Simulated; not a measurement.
## La₂SO₂ single point

The input, for the program (plane waves, PAW):

```yaml
crystal:
  lattice:
    - [1.999922, 3.463963, 0.0]
    - [-1.999922, 3.463963, 0.0]
    - [0.0, 0.0, 7.0012]
  atoms:
    - { symbol: La, position: [0.3333, 0.3334, 0.29] }
    - { symbol: La, position: [0.6667, 0.6666, 0.71] }
    - { symbol: O, position: [0.3333, 0.3334, 0.62] }
    - { symbol: O, position: [0.6667, 0.6666, 0.38] }
    - { symbol: S, position: [0.0, 0.0, 0.0] }
  symmetry: { tolerance: 0.0003 }
kpoints:
  mp_grid: { grid: [7, 7, 4], shift: [0, 0, 0] }
  band_path:
    path:
      - [0.0, 0.0, 0.0]
      - [0.4999999, 0.50000003, 0.0]
      - [0.33333327, 0.66666679, 0.0]
      - [0.0, 0.0, 0.0]
      - [0.0, 0.0, 0.5]
      - [0.4999999, 0.50000003, 0.5]
      - [0.33333327, 0.66666679, 0.5]
      - [0.0, 0.0, 0.5]
      - [0.4999999, 0.50000003, 0.5]
      - [0.4999999, 0.50000003, 0.0]
      - [0.33333327, 0.66666679, 0.5]
    npoints: 6
magnetization:
  spin_polarized: false
scf:
  occupations: { method: gaussian, width: 0.0112 }
  lower_state_search: "off"
  max_iter: 200
hamiltonian:
  pseudopotentials: { kind: paw }
  xc: r2scan
basis:
  ecutwfc: 500
  fft_grid_basis: typed
output:
  forces: true
  stress: true
  eigenvalues: true
  bader: true
  populations: true
  elf: true
  write_potential: true
  volumetric_format: npy
  dos:
    e_range: [-12, 8]
    de: 0.05
    projected: { site_lists: { La: [La], O: [O], S: [S] } }
checkpoint:
  read: saved_state
```

The saved state is an earlier solution for the same cell, perhaps on another mesh. 

Excerpt of what it printed:

```
Warning: the atoms were moved onto the symmetric positions of the space group found under crystal.symmetry.tolerance 3.0e-4 (fractional; no operation is sought that the atoms, as they stand in a round, miss by more than twice it, and no atom is moved by as much as it), and the run uses the moved positions.
La: projections on atomic orbitals take those of the free atom [Kr 4d10] 4f0 5s2 5p6 5d1 6s2, of charge +0.00 (hamiltonian.pseudopotentials.projection_atoms); the dataset's partial waves leave at most 1.9e-5 of an orbital's norm unspanned inside its sphere
Pseudopotentials: kind: paw
Pseudopotential: La, paw, valence charge 11, recommended cutoff 500 eV (meta_gga), La.paw
Pseudopotential: O, paw, valence charge 6, recommended cutoff 500 eV (meta_gga), O.paw
Pseudopotential: S, paw, valence charge 6, recommended cutoff 500 eV (meta_gga), S.paw
Functional definition: r2SCAN
  exchange = r2scan_x(k0 = k0, k1 = k1, a1 = a1)
  correlation = r2scan_c
Crystal: 5 atoms, lattice volume = 97.004 Å³
Basis set: ecut = 500 eV, 2467 PW (Γ), exchange–correlation on 120×120×216 points (64 copies of the dense FFT grid, shifted against one another)
Bands: 25, of which v1, the nominal top of the filled ones, is band 20 counted from 1 (19 counted from 0)
Symmetry: 12 space group operations
Space group: P-3m1 (ITA 164), of the structure as read, at distance tolerance 1.4e-3 Å
k-points: 28 of 196
Initial density: read from a saved state, or passed on in memory by an earlier SCF of this step, an earlier step, the calling program or the single point that the run made first
Functional: x = r2scan, c = r2scan; τ floored in thin density (d = 2e-4 eV/Å³)
Free energy (F): -14584.2883 eV
Harris-Foulkes:  -14584.2883 eV  (|F-HF|=4.42e-8)
Internal energy: -14584.2883 eV  (E = F + TS)
E sigma→0 (E₀):  -14584.2883 eV
Fermi energy:    10.6283 eV
--- Per-component energies (eV) ---
  E_band       = -68.6211
  E_kinetic    = 849.9509
  E_local      = -1654.2554  (includes V_loc(G=0)·N_el)
  E_nonlocal   = 312.5512
  E_hartree    = 614.0752
  E_xc         = -507.7888
  E_vxc        = -633.3401  (∫ρ·V_xc dr)
  E_paw        = -11805.9822  (= ΣΔE_a)
  E_vpaw       = -206.1647  (= ΣTr[D̂ρ^β])
  E_aug_tail   = 0.0020  (compensation charges beyond the density's cutoff)
  E_vtau       = 34.4831  (kinetic-family band-sum trace: ∫τ·v_τ [+ j·A + Jᵃ·Aᵃ] dr)
  E_ewald      = -2392.8046
  E_core_change = -0.0366  (= ΣΔE_core)
  E_smearing   =  0.0000  (= −TS)
--- Stress (GPa, compression-positive) ---
        5.0452       0.0000       0.0000
        0.0000       5.0452       0.0000
        0.0000       0.0000       4.3794
  P = ⅓ Tr σ = 4.8233 GPa (48.233 kbar)
--- Löwdin populations: 5 sites ---
  site symbol       q [e]
     0     La     10.1638
     1     La     10.1638
     2      O      6.5553
     3      O      6.5553
     4      S      6.4772
  spilling = 0.0021 (of n_electrons = 40.0000)
--- Bader charges: 5 sites ---
  site symbol  charge [e]  shift [e]
     0     La      2.0436     0.0002
     1     La      2.0435     0.0002
     2      O     -1.3607     0.0002
     3      O     -1.3608     0.0002
     4      S     -1.3656     0.0000
```

Origin: a known structure type with other elements, at an estimated volume, so it need not be a known compound. Caveats: atoms or cell far from equilibrium; f levels without a U or exact exchange are poorly placed.

The run behind this (5 atoms in its input) took 40 s of wall time on one thread (processor not recorded). The program was a development build.
